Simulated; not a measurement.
All numbers below come from DFT PBE, scalar-relativistic, plane waves, PAW. Cutoff 420 eV, Γ-centred meshes of about 0.25 Å⁻¹ or finer for metals and 0.3 Å⁻¹ for insulators (2π included), Gaussian smearing. No spin polarisation.

Relaxed structures of Si₄Ru, with energies over the first row. Coordination counts Si atoms around Ru (those within 1.25 times the shortest such distance or 1.15 times the sum of covalent radii).

| # | form | sites | V (Å³/atom) | coordination | ΔE (meV/atom) |
| --- | --- | --- | --- | --- | --- |
| 1 | P4/mmm | Si 4k; Ru 1a | 15.6 | Ru 8 | 0 |
| 2 | I4/mmm | Si 8g; Ru 2a | 15.7 | Ru 8 | 67 |
| 3 | I4_1/amd | Si 16h; Ru 4b | 15.6 | Ru 8 | 141 |

A further structure, relaxed alike:

```cif
data_structure
_symmetry_space_group_name_H-M 'P4/mmm'
_symmetry_Int_Tables_number 123
_cell_length_a 3.9056
_cell_length_b 3.9056
_cell_length_c 5.2206
_cell_angle_alpha 90.000
_cell_angle_beta 90.000
_cell_angle_gamma 90.000
_cell_volume 79.63
loop_
_atom_site_label
_atom_site_type_symbol
_atom_site_symmetry_multiplicity
_atom_site_Wyckoff_symbol
_atom_site_fract_x
_atom_site_fract_y
_atom_site_fract_z
_atom_site_occupancy
Si1 Si 4 i 0.50000 0.00000 0.72340 1
Ru1 Ru 1 a 0.00000 0.00000 0.00000 1
```

**Question.** Where does it fall in the ranking, and at what energy?

**Answer.** It falls between rows 2 and 3, 94 meV/atom above row 1, with space group P4/mmm (No. 123) and 15.9 Å³/atom. Counting Si atoms around Ru, this cell and row 1 both have Ru 8. This cell holds Si–Si pairs (shortest 2.33 Å); row 1 holds Si–Si units of three or more atoms (shortest 2.40 Å). Around Si lie 1 Si at 2.33 Å, 2 Ru at 2.43 Å and 5 Si at 2.76–2.89 Å; around Ru lie 8 Si at 2.43 Å.

For metals, differences of a few meV/atom aren't resolved. Trial moments fell under 0.15 μB along the way in P4/mmm, I4/mmm and I4_1/amd; another start might hold them. With atoms moved at random, row 1 came back. Row 2, row 3 and the further cell had no clear such test and can be saddle points.

Wall times, where recorded: PBE single point (4 runs, 5 to 10 atoms), 13 to 34 s each on one thread; PBE cell relaxation (4 runs, 5 to 10 atoms), 44 s to 4.3 min each on one thread; PBE phonon run, 2.8 min on 3 threads. They ran on Intel Xeon at 2.5 GHz (Skylake/Cascade Lake). Launch command of the longest: `dft run input.yaml --threads 1 --pin off --max-ram 2560MiB --backend cpu --events-out ev --progress --plain --runs-dir out`. The times give a sense of scale, and aren't a controlled comparison. The hosts were shared with other jobs. The program was a development build.
